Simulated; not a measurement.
## Two states of KRb2FeF6

```
Fe F Rb K
1.0
    -0.07176    4.42909    4.51518
     4.46660   -0.11136    4.55478
     4.35020    4.35228    0.00505
Fe F Rb K
1 6 2 1
Direct
  0.98057 0.04146 0.96289
  0.81106 0.22837 0.19987
  0.23961 0.74086 0.22259
  0.19358 0.77819 0.81095
  0.77536 0.22640 0.74529
  0.19059 0.23955 0.81142
  0.77196 0.81336 0.19015
  0.24807 0.23600 0.24706
  0.78231 0.77112 0.73424
  0.47101 0.51900 0.52433
```

The numbers come from plane-wave PAW DFT: PBE, 420 eV, 4×4×4 (shifted by 0, 0.5, 0.5 steps) k points, fermi-dirac occupations (width 0.1 eV). Nothing was relaxed.

State A: Fe1 up (collinear spin). State B: no moments (no spin polarisation).

Problem. Which state is lower, and how do they differ?

Solution. State A is lower by 159.7 meV an atom at zero smearing; in free energy at this smearing B lies +146.4 meV an atom from A.

```json
{"state": "A", "free energy (meV/atom)": "0.0", "largest moment in a small sphere (μB)": "3.82", "net moment (μB/cell)": "5.00", "gap on mesh (eV)": "1.38", "pressure (GPa)": "2.9", "largest force (eV/Å)": "2.36"}
{"state": "B", "free energy (meV/atom)": "146.4", "largest moment in a small sphere (μB)": "0.00", "net moment (μB/cell)": "0.00", "gap on mesh (eV)": "metal", "pressure (GPa)": "-1.0", "largest force (eV/Å)": "3.25"}
```

Origin: a strained cell with displaced atoms, so it need not be a known compound. Caveats: an odd or shifted mesh can miss the band edges, so this level's true gap may be smaller; atoms or cell far from equilibrium; gaps of Fe, Co and Ni magnets come out low on these datasets; odd electron count without spin polarisation, so a magnetic state may lie lower; the Fermi level lies in a narrow band between gaps, which spin or distortion may split; the k mesh is coarse if the cell is a metal.

Time and hardware: of two timed runs behind this (inputs of 10 atoms), the shorter needed 14 s of wall time and the longer 32 s, on 2 threads (processor not recorded). The program was a development build.
